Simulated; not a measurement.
Computed with an electronic-structure code, DFT PBE, scalar-relativistic, plane waves, PAW. Cutoff 420 eV, Γ-centred meshes of about 0.25 Å⁻¹ or finer for metals and 0.3 Å⁻¹ for insulators (2π included), Gaussian smearing. No spin polarisation.

These are static total energies at zero pressure.

Two relaxed structures of Sr4LiS2:

A.

```yaml
crystal:
  lattice:
    - [4.42169, 0.00000, 0.00000]
    - [0.00000, 5.99291, 0.00000]
    - [0.00000, 0.00000, 9.83650]
  atoms:
    - { symbol: Li, position: [0.00000, 0.50000, 0.50000] }
    - { symbol: Sr, position: [0.00000, 0.00000, 0.00000] }
    - { symbol: Sr, position: [0.00000, 0.00000, 0.50000] }
    - { symbol: Sr, position: [0.50000, 0.50000, 0.78917] }
    - { symbol: Sr, position: [0.50000, 0.50000, 0.21083] }
    - { symbol: S, position: [0.00000, 0.50000, 0.00000] }
    - { symbol: S, position: [0.50000, 0.50000, 0.50000] }
```

B.

```yaml
crystal:
  lattice:
    - [4.30430, 0.00000, 0.00000]
    - [-2.15215, 3.72763, 0.00000]
    - [0.00000, 0.00000, 17.75999]
  atoms:
    - { symbol: Li, position: [0.00000, 0.00000, 0.65499] }
    - { symbol: Sr, position: [0.33333, 0.66667, 0.81317] }
    - { symbol: Sr, position: [0.33333, 0.66667, 0.26248] }
    - { symbol: Sr, position: [0.00000, 0.00000, 0.45408] }
    - { symbol: Sr, position: [0.00000, 0.00000, 0.02765] }
    - { symbol: S, position: [0.66667, 0.33333, 0.34973] }
    - { symbol: S, position: [0.33333, 0.66667, 0.10590] }
```

Question: Which form is favoured at zero pressure, and by what margin per atom?

Answer: B is lower, by 40 meV/atom. A has space group Pmmm (No. 47), 37.2 Å³/atom and no gap on its mesh; B has space group P3m1 (No. 156), 40.7 Å³/atom and no gap. The lower one is the more open, so pressure narrows the difference. In A, around Li lie 2 S at 2.21 Å and 2 Sr at 3.00 Å; around Sr on a site of symmetry mmm lie 2 S at 3.00 Å, 10 Sr at 4.26–4.42 Å and 2 Sr at 4.92 Å; S on its first site is surrounded by 6 Sr at 3.00–3.03 Å; 3 more sites not described. In B, around Li lie 4 Sr at 3.57–3.75 Å and 6 Li at 4.30 Å; Sr on its first site is surrounded by 3 Li at 3.75 Å and 9 Sr at 4.30–4.55 Å; S on its first site has 6 Sr at 2.93–3.10 Å; 4 more sites not described. Both come from trial cells of a structure search, whose lowest cell (R3m, 36.1 Å³/atom) lies 181 meV/atom below the lower of the two.

In Pmmm, P3m1 an odd number of electrons in the primitive cell allows no gap without spin; a larger cell or a magnetic state could open one. With atoms moved at random, B (by 181 meV/atom) fell into a lower structure. A had no clear such test and can be a saddle point. Some structure types and database cells were kept out of the candidates from the start, so a known form may be missing.

Cost: 3 of the runs behind this (PBE cell relaxation; inputs of 7 atoms) took 2.7 to 9.4 min of wall time each, on one thread of Intel Xeon Platinum 8375C (Ice Lake). Launch command: `dft run input.yaml --threads 1 --pin off --max-ram 2560MiB --backend cpu --events-out ev --progress --plain --runs-dir out`. The hosts were shared, and the program was a development build.
